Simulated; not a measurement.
Level of theory: DFT PBE, scalar-relativistic, plane waves, PAW. Settings: cutoff 420 eV, Γ-centred meshes spaced at most about 0.3 Å⁻¹, and about 0.25 Å⁻¹ or finer for metals (2π included), Gaussian smearing. No spin polarisation.

These are static total energies at zero pressure.

Two forms of AsSe4 were relaxed alike.

A.

```yaml
crystal:
  lattice:
    - [-3.22332, 3.22332, 3.22332]
    - [3.22332, -3.22332, 3.22332]
    - [3.22332, 3.22332, -3.22332]
  atoms:
    - { symbol: As, position: [0.00000, 0.00000, 0.00000] }
    - { symbol: Se, position: [0.43101, 0.43101, 0.43101] }
    - { symbol: Se, position: [0.56899, 0.00000, 0.00000] }
    - { symbol: Se, position: [0.00000, 0.00000, 0.56899] }
    - { symbol: Se, position: [0.00000, 0.56899, 0.00000] }
```

B.

```yaml
crystal:
  lattice:
    - [3.59948, -4.07279, 0.00000]
    - [3.59948, 4.07279, 0.00000]
    - [0.00000, 0.00000, 3.89044]
  atoms:
    - { symbol: As, position: [0.00000, 0.00000, 0.00000] }
    - { symbol: Se, position: [0.74378, 0.74378, 0.50000] }
    - { symbol: Se, position: [0.25622, 0.25622, 0.50000] }
    - { symbol: Se, position: [0.67357, 0.32643, 0.00000] }
    - { symbol: Se, position: [0.32643, 0.67357, 0.00000] }
```

Task: Which form is favoured at zero pressure, and by what margin per atom?

Result: B is lower, by 33 meV/atom. A has space group I-43m (No. 217), 26.8 Å³/atom and no gap on its mesh; B has space group Cmmm (No. 65), 22.8 Å³/atom and no gap. Counting Se atoms around As (those within 1.25 times the shortest such distance or 1.15 times the sum of covalent radii, 1.27 where that leaves under three), A has As 4 and B has As 6. Even the lower one lies +0.37 eV/atom against the reference forms of the elements (uncorrected), so neither is stable at this level. In A, As has 4 Se at 2.41 Å; around Se lies 1 As at 2.41 Å. In B, As has 6 Se at 2.66–2.68 Å; Se on a site of symmetry 2mm is surrounded by 2 As at 2.68 Å and 4 Se at 2.98 Å; Se on a site of symmetry m2m has 1 As at 2.66 Å and 5 Se at 2.83–2.98 Å. Both come from invented guesses. The lowest form computed isn't among them: it has space group I4/m (No. 87), 26.3 Å³/atom and lies 90 meV/atom below the best shown.

No dispersion correction is applied, so the spacing and binding between layers, chains or molecules are poorly described (I-43m), and this can change margins and order among such cells. In I-43m, Cmmm an odd number of electrons in the primitive cell allows no gap without spin; a larger cell or a magnetic state could open one. Cells relaxed within their symmetry can be saddle points. Some structure types and database cells were kept out of the candidates from the start, so a known form may be missing.
